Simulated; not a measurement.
## A strain series on TlF (CsCl type): uniaxial along [111], other directions held

TlF, CsCl type, relaxed with r2SCAN, then strained (uniaxial along [111], other directions held; changes of length per length, axes as in the cell below) with the atoms relaxed again within the symmetry that is left. The symmetry is Pm-3m (No. 221, cubic); a = 3.360 Å in the conventional setting, 18.97 Å³ an atom. Tl is surrounded by 8 F at 2.91 Å; F is surrounded by 8 Tl at 2.91 Å. All values are calculated for a non-magnetic cell, which may be hypothetical.

```
Tl F
1.0
     3.36008    0.00000    0.00000
     0.00000    3.36008    0.00000
     0.00000    0.00000    3.36008
Tl F
1 1
Direct
  0.00000 0.00000 0.00000
  0.50000 0.50000 0.50000
```

Gaps are the least over each mesh (r2SCAN 8×8×8, HSE06 6×6×6 when unstrained) and the special points, which keep their unstrained names; stress is the change from the unstrained cell, compression positive.

```csv
strain (%),"gap, r2SCAN (eV)","gap, HSE06 (eV)","edges, HSE06","stress along the strain, r2SCAN (GPa)","energy rise, r2SCAN (meV/atom)"
-5.94,1.206,1.252,R → X,+4.83,14.5
-4.03,1.391,1.449,R → X,+2.85,6.0
-2.47,1.529,1.597,R → X,+1.56,2.0
-1.79,1.586,1.659,R → X,+1.08,1.0
0.0,1.725,1.812,R → X,0.00,0.0
```

Task: Estimate the row for a strain of -4.54 %.

Result:
```csv
strain (%),"gap, r2SCAN (eV)","gap, HSE06 (eV)","edges, HSE06","stress along the strain, r2SCAN (GPa)","energy rise, r2SCAN (meV/atom)"
-4.54,1.343,1.398,R → X,+3.33,7.8
```

Spin-orbit coupling is left out; in compounds of Pb, Bi, Tl or Hg it can lower a gap by up to about 1 eV, split its edges or invert the bands.

The meshes of the hybrids are coarse, so their gaps aren't converged to the digits shown.

Time and hardware: 16 timed runs behind this (inputs of 2 atoms) took 1.6 s to 2.2 min of wall time each (median 17 s), on 2 to 4 threads of various Arm Neoverse and Intel Xeon processors (where recorded). Of these: r2SCAN single point (6 runs), 1.6 to 8.2 s each on 2 to 4 threads; r2SCAN relaxation, 13 s on 2 threads; HSE06 single point (6 runs), 21 s to 2.2 min each on 2 to 4 threads. This isn't a like-for-like benchmark. Some hosts were shared with other jobs. The program was a development build.
